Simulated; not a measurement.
input.yaml

```yaml
crystal:
  lattice:
    - [4.9427962708, 0.0, 0.0]
    - [0.0, 4.9427962708, 0.0]
    - [0.0, 0.0, 4.9427962708]
  atoms:
    - { symbol: Pt, position: [0.0, 0.0, 0.0] }
    - { symbol: Pt, position: [0.5, 0.5, 0.5] }
    - { symbol: Pt, position: [0.25, 0.0, 0.5] }
    - { symbol: Pt, position: [0.75, 0.0, 0.5] }
    - { symbol: Pt, position: [0.5, 0.25, 0.0] }
    - { symbol: Pt, position: [0.5, 0.75, 0.0] }
    - { symbol: Pt, position: [0.0, 0.5, 0.25] }
    - { symbol: Pt, position: [0.0, 0.5, 0.75] }
hamiltonian:
  xc: blyp
  pseudopotentials:
    kind: paw
    paw:
      Pt: "pseudopotentials/Pt.paw"
basis:
  ecutwfc: 420
  fft_grid_basis: typed
kpoints:
  mp_grid: { grid: [5, 5, 5], shift: [0, 0, 0] }
magnetization:
  spin_polarized: false
scf:
  occupations: { method: fermi_dirac, width: 0.1 }
relax:
  max_steps: 60
  f_tol: 0.01
  cell: {}
```

and its output:

```
Engine: dft, aarch64-unknown-linux-gnu
Pseudopotentials: kind: paw
Pseudopotential: Pt, paw, valence charge 18, recommended cutoff 420 eV (normal) 
Functional definition: BLYP
  parameter beta = 0.0042
  parameter a = 0.04918
  parameter b = 0.132
  parameter c = 0.2533
  parameter d = 0.349
  exchange = b88_x(beta = beta)
  correlation = lyp_c(a = a, b = b, c = c, d = d)
Crystal: 8 atoms, lattice volume = 120.759 Å³
Basis set: ecut = 420 eV, 2373 PW (Γ), exchange–correlation on 72×72×72 points (8 copies of the dense FFT grid, shifted against one another)
Bands: 87, of which v1, the nominal top of the filled ones, is band 72 counted from 1 (71 counted from 0)
Symmetry: 48 space group operations
Space group: Pm-3n (ITA 223), of the structure as read, at distance tolerance 4.9e-5 Å
k-points: 10 of 125
Non-local potential: Pt, projectors of the file, l = 0: 3, l = 1: 2, l = 2: 2, l = 3: 1
PAW form: soft (Blöchl's): semilocal exchange-correlation on the pseudo side does not see the compensation charge
PAW frozen core: Pt, regenerated for the run's functional, and the local potential with it (the file was generated under x = pbe(κ = 0.804, μ = 0.2195149727645171), c = pbe(β = 0.06672455060314922))
PAW one-centre angular grid: Pt, 590 points (default); XC on 64 Gauss nodes
Initial density: superposition of atomic densities (neutral atoms: chi_scale 0, normalization atom), corrected by the library's trained network
Initial wavefunctions: pseudopotential atomic-orbital guess
Functional: x = b88, c = lyp
SCF iter   1: F=—  HF=-100389.356253 eV  |F-HF|=—  |Δ(HF+E_count)|=         —  Δρ=1.87e-2  dr2=3.35e-1  ethr=1.77e-3  ⟨swp⟩=5.2  Hψ=2963  notcnv=0  defer=22
SCF iter   2: F=—  HF=-100389.302820 eV  |F-HF|=—  |Δ(HF+E_count)|=   5.34e-2  Δρ=9.73e-3  dr2=9.17e-2  ethr=2.33e-4  ⟨swp⟩=1.0  Hψ=1010  notcnv=0  defer=33
SCF iter   3: F=—  HF=-100389.284310 eV  |F-HF|=—  |Δ(HF+E_count)|=   1.85e-2  Δρ=1.58e-3  dr2=1.90e-3  ethr=6.37e-5  ⟨swp⟩=2.1  Hψ=1189  notcnv=0  defer=33
SCF iter   4: F=—  HF=-100389.284600 eV  |F-HF|=—  |Δ(HF+E_count)|=   2.90e-4  Δρ=2.42e-4  dr2=6.35e-5  ethr=1.32e-6  ⟨swp⟩=2.8  Hψ=1423  notcnv=0  defer=33
SCF iter   5: F=—  HF=-100389.284681 eV  |F-HF|=—  |Δ(HF+E_count)|=   8.11e-5  Δρ=5.63e-5  dr2=3.02e-6  ethr=4.41e-8  ⟨swp⟩=2.1  Hψ=1184  notcnv=0  defer=33
...
iter 8 did not close the SCF: its close was put off for the readings that it lacked (scf_convergence_deferred on its scf_iter line)
SCF iter   8: F=-100390.965520 eV  HF=-100390.965520 eV  |F-HF|=1.46e-11  |Δ(HF+E_count)|=    0.00e0  Δρ=1.36e-9  dr2=2.11e-15  ethr=1.00e-12  ⟨swp⟩=1.0  Hψ=870  notcnv=0
SCF iter   9: F=-100390.965520 eV  HF=-100390.965520 eV  |F-HF|=1.46e-11  |Δ(HF+E_count)|=  1.46e-11  Δρ=2.77e-10  dr2=7.06e-17  ethr=1.00e-12  ⟨swp⟩=1.0  Hψ=1780  notcnv=0
SCF 5 converged in 9 iterations: F = -100390.965520 eV  dr2 = 7.06e-17
relax step   5: F+E_penalty+E_count = -100390.96552039 eV  Δ(F+E_penalty+E_count) = -6.859e-3 eV  max|allowed force component| = 3.643e-17 eV/Å  Δτ_max = 0.0000 Å  P = +0.035 GPa  Ω = 138.316 Å³  stress off target by 3.50e-2 GPa  SCF on the basis re-selected at this cell (its energy is not comparable with the rows above)  (9 SCF iters)
basis re-selected at this cell: Δ(F+E_penalty+E_count) = -6.859e-3 eV, ΔP = +0.030 GPa vs the last step (what re-selecting the basis moved, of the pressure what is left beyond the Pulay correction that the steps carried, after the strain that the cell walked since its last selection, with what the two solves' SCF thresholds leave and, on support functions, any second-order correction that the steps lacked; it is no measure of the basis error at this ecutwfc). This SCF's stress stands 3.50e-2 GPa from its target on what of the cell is left free (relax.cell.stress_tol is 5.00e-2 GPa) and its largest allowed force component is 3.64e-17 eV/Å (relax.f_tol is 1.00e-2 eV/Å): within both
SCF converged after 9 iterations
Free energy (F): -100390.965520 eV
Harris-Foulkes:  -100390.965520 eV  (|F-HF|=1.46e-11)
Internal energy: -100390.475204 eV  (E = F + TS)
E sigma→0 (E₀):  -100390.720362 eV
Entropy (-TS):   -0.490317 eV (-61.290 meV/atom)
Fermi energy:    19.919763 eV
--- Per-component energies (eV) ---
  E_band       = -1426.795155
  E_kinetic    = 5094.425629
  E_local      = -13254.956991  (includes V_loc(G=0)·N_el)
  E_nonlocal   = 1592.421188
  E_hartree    = 4903.409435
  E_xc         = -2057.304220
  E_vxc        = -2370.359633  (∫ρ·V_xc dr)
  E_paw        = -75871.877072  (= ΣΔE_a)
  E_vpaw       = -2295.145728  (= ΣTr[D̂ρ^β])
  E_aug_tail   = 0.001510  (compensation charges beyond the density's cutoff)
  E_ewald      = -20797.710384
  E_core_change = 1.115702  (= ΣΔE_core)
  E_smearing   = -0.490317  (= −TS)
  E_closure    = -0.000000  (closes the sum)
  Σ components = -100390.965520   (vs F -100390.965520, Δ=0.00e0)
--- Forces (eV/Å), atoms counted from 1 ---
  atom   1  Pt     0.00000000    -0.00000000    -0.00000000
  atom   2  Pt     0.00000000     0.00000000    -0.00000000
  atom   3  Pt    -0.00000000    -0.00000000     0.00000000
  atom   4  Pt     0.00000000     0.00000000     0.00000000
  atom   5  Pt     0.00000000     0.00000000    -0.00000000
  atom   6  Pt    -0.00000000     0.00000000     0.00000000
  atom   7  Pt     0.00000000     0.00000000    -0.00000000
  atom   8  Pt    -0.00000000    -0.00000000     0.00000000
  max |Σ_I F_I| component: 2.78e-17 eV/Å
--- Stress (GPa, compression-positive) ---
        0.035012      -0.000000      -0.000000
       -0.000000       0.035012       0.000000
        0.000000       0.000000       0.035012
  P = ⅓ Tr σ = 0.0350 GPa (0.350 kbar)
--- Relaxed structure (4 steps of the walk, 4 accepted, 1 SCFs on fresh bases) ---
  F+E_penalty+E_count = -100390.96552039 eV   max|allowed force component| = 3.643e-17 eV/Å   (the final SCF, on the basis selected at the relaxed cell)
  cell:  # Å, volume = 138.3158 Å³
    - [5.17158861127407, -2.6642030897356764e-33, -2.5679065925163143e-34]
    - [-4.718528363748727e-33, 5.17158861127407, 2.5679065925163143e-34]
    - [0.0, 2.5679065925163143e-34, 5.17158861127407]
  atoms:
    - { symbol: Pt, position: [-1.8089518038435127e-34, 1.699618158147741e-36, -4.4393011593411127e-35] }
    - { symbol: Pt, position: [0.5, 0.5, 0.5] }
    - { symbol: Pt, position: [0.25, -2.6374522373525457e-34, 0.5] }
    - { symbol: Pt, position: [0.75, -1.0464067018446913e-34, 0.5] }
    - { symbol: Pt, position: [0.5, 0.25, 1.730059080383222e-35] }
    - { symbol: Pt, position: [0.5, 0.75, 1.4053559098714148e-35] }
    - { symbol: Pt, position: [1.5943433020833654e-34, 0.5, 0.25] }
    - { symbol: Pt, position: [1.854105838492811e-34, 0.5, 0.75] }
```

Launched by

```sh
dft run input.yaml --threads 4 --pin off --max-ram 8192MiB --backend cpu --events-out ev --progress --plain --runs-dir out
```

On 4 threads of Arm Neoverse V2 (shared host) this took about 7 s of wall time and 26 s of CPU time, with 0.57 GiB at the peak.
